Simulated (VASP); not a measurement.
Crystal: SnF3.

```
Sn F
1.0
    -2.49701    2.49701    2.49701
     2.49701   -2.49701    2.49701
     2.49701    2.49701   -2.49701
Sn F
1 3
Direct
  0.00000 0.00000 0.00000
  0.00000 0.50000 0.50000
  0.50000 0.00000 0.50000
  0.50000 0.50000 0.00000
```

The cell was built by a generator and needn't be a form met in nature.

- Program: VASP 6.6.1
- Task: relaxation of cell and atoms
- Functional: PBE
- Potentials or basis: VASP PAW PBE potentials, release 64 (Sn_d, F)
- Cutoff: 520 eV
- k mesh: 6 × 6 × 6
- Occupations: gaussian, width 0.15 eV
- Spin: no spin polarisation

At the start: pressure -10.2 GPa; volume 15.57 Å³/atom.

Where does the relaxation end?

Over 5 steps the energy falls by 124.1 meV/atom and the volume is 12.63 Å³/atom (-18.9 %); space group Im-3m (No. 229, to 0.05 Å).

Step by step:
```
step  energy change (eV)  largest force (eV/Å)  pressure (GPa)  volume (Å³)
   1              0.0000                0.0000          -10.19        62.28
   2             -0.4380                0.0000           -4.70        53.77
   3             -0.4938                0.0000           -1.47        51.11
   4             -0.4951                0.0000            1.26        50.01
   5             -0.4964                0.0000           -0.26        50.51
```

Final structure:
```
Sn F
1.0
    -2.32859    2.32859    2.32859
     2.32859   -2.32859    2.32859
     2.32859    2.32859   -2.32859
Sn F
1 3
Direct
  0.00000 0.00000 0.00000
  0.00000 0.50000 0.50000
  0.50000 0.00000 0.50000
  0.50000 0.50000 0.00000
```

Caveat: the volume moved by over 15 % at a fixed basis, so the end points are rough; an odd number of electrons without spin polarisation forces a metal; a magnetic or distorted state may lie lower.

The PBE cell relaxation behind this (4 atoms in its input) took 16 s (wall time) on 2 MPI ranks of Intel Xeon Platinum 8488C (Sapphire Rapids). Command: `mpirun -np 2 vasp_std > vasp.out`. The host was shared, so the time is rough.
